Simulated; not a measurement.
# MgSe: a single-point run

Wanted: a converged single-point run for MgSe, and a check of what comes out. The structure is shown as the input types it. The cell is built on a prototype (CsCl type) and needn't be the phase found in nature.

Computed with an electronic-structure code (density functional or hybrid calculation with the settings of its input, plane waves (as first typed), unless a step's input says otherwise).

10 further runs of the same task are left out: 2 for a known fault of the program, 8 that didn't finish.

## Step 1: The starting structure

The structure is cubic, space group Pm-3m (No. 221). The conventional cell has a = 3.430 Å, b = 3.430 Å, c = 3.430 Å, α = 90.00°, β = 90.00°, γ = 90.00°. Mg (site symmetry m-3m) has 8 Se at 2.97 Å as nearest neighbours. Se (site symmetry m-3m) has 8 Mg at 2.97 Å as nearest neighbours.

Coordinates:

```cif
data_structure
_symmetry_space_group_name_H-M 'Pm-3m'
_symmetry_Int_Tables_number 221
_cell_length_a 3.4299
_cell_length_b 3.4299
_cell_length_c 3.4299
_cell_angle_alpha 90.000
_cell_angle_beta 90.000
_cell_angle_gamma 90.000
_cell_volume 40.35
loop_
_atom_site_label
_atom_site_type_symbol
_atom_site_symmetry_multiplicity
_atom_site_Wyckoff_symbol
_atom_site_fract_x
_atom_site_fract_y
_atom_site_fract_z
_atom_site_occupancy
Mg1 Mg 1 a 0.00000 0.00000 0.00000 1
Se1 Se 1 b 0.50000 0.50000 0.50000 1
```

## Step 2: The run

input.yaml reads:

```yaml
crystal:
  lattice:
    - [3.4298717637, 0.0, 0.0]
    - [0.0, 3.4298717637, 0.0]
    - [0.0, 0.0, 3.4298717637]
  atoms:
    - { symbol: Mg, position: [0.0, 0.0, 0.0] }
    - { symbol: Se, position: [0.5, 0.5, 0.5] }
kpoints:
  mp_grid: { grid: [6, 6, 6] }
hamiltonian:
  xc: pbesol
scf:
  occupations: { method: fermi_dirac, width: 0.02 }
  n_extra_bands: 4
  max_iter: 68
output:
  forces: true
  stress: true
  eigenvalues: true
basis:
  ecutrho_ratio: 1
```

On the command line:

```bash
$ dft run input.yaml --threads 4 --pin off --max-ram 3686MiB --backend cpu --events-out ev --progress --plain --runs-dir out
```

What happens when this is run?

The program finished normally, with warnings (cutoff below recommended). It gives a pressure of 16 GPa, which is large; a structure far from rest gives such values too, whatever the setting.

In the input, basis.ecutrho_ratio is 1. The density grid can't hold the products of the orbitals.

To check: delete basis.ecutrho_ratio (the default then holds).

Of two timed runs behind this (inputs of 2 atoms), the shorter took 2.2 s of wall time and the longer 2.3 s, on 4 threads (processor not recorded). Among them: PBEsol single point, 2.3 s. The program was a development build.
